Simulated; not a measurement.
The calculation used DFT PBE, scalar-relativistic, plane waves, PAW. Settings: cutoff 420 eV, Γ-centred meshes spaced at most about 0.3 Å⁻¹, and about 0.25 Å⁻¹ or finer for metals (2π included), Gaussian smearing. No spin polarisation in the final relaxations.

All energies are static (0 K, no zero-point motion). All come from trial cells, and lower structures may exist.

Question: These unrelaxed guesses for Ti₃SiN₄ are each relaxed within their symmetry. Order them by the energy at which they end, lowest first.
A.

Space group Pm-3m (No. 221). a = 4.628 Å, b = 4.628 Å, c = 4.628 Å, α = 90.00°, β = 90.00°, γ = 90.00°
| atom | site | symmetry | x | y | z |
| --- | --- | --- | --- | --- | --- |
| Ti | 3d | 4/mm.m | 0.0000 | 0.0000 | 0.5000 |
| Si | 1b | m-3m | 0.5000 | 0.5000 | 0.5000 |
| N | 3c | 4/mm.m | 0.5000 | 0.5000 | 0.0000 |
| N | 1a | m-3m | 0.0000 | 0.0000 | 0.0000 |

B.

Space group P4/mmm (No. 123). a = 3.273 Å, b = 3.273 Å, c = 9.256 Å, α = 90.00°, β = 90.00°, γ = 90.00°
| atom | site | symmetry | x | y | z |
| --- | --- | --- | --- | --- | --- |
| Ti | 2g | 4mm | 0.0000 | 0.0000 | 0.7500 |
| Ti | 1d | 4/mmm | 0.5000 | 0.5000 | 0.5000 |
| Si | 1c | 4/mmm | 0.5000 | 0.5000 | 0.0000 |
| N | 1b | 4/mmm | 0.0000 | 0.0000 | 0.5000 |
| N | 2h | 4mm | 0.5000 | 0.5000 | 0.2500 |
| N | 1a | 4/mmm | 0.0000 | 0.0000 | 0.0000 |

Answer: B (ends in P4/mmm, 0 meV/atom), A (ends in Pm-3m, 116 meV/atom).

Cells relaxed within their symmetry can be saddle points. Some candidate types were left out of the draw beforehand, so a known form may be missing.

Time and hardware: of two of the runs behind this (PBE cell relaxation; inputs of 8 atoms), the shorter took 81 s of wall time and the longer 3.6 min, on one thread of Intel Xeon at 2.5 GHz (Skylake/Cascade Lake). Launch command: `dft run input.yaml --threads 1 --pin off --max-ram 2560MiB --backend cpu --events-out ev --progress --plain --runs-dir out`. The hosts were shared, and the program was a development build.
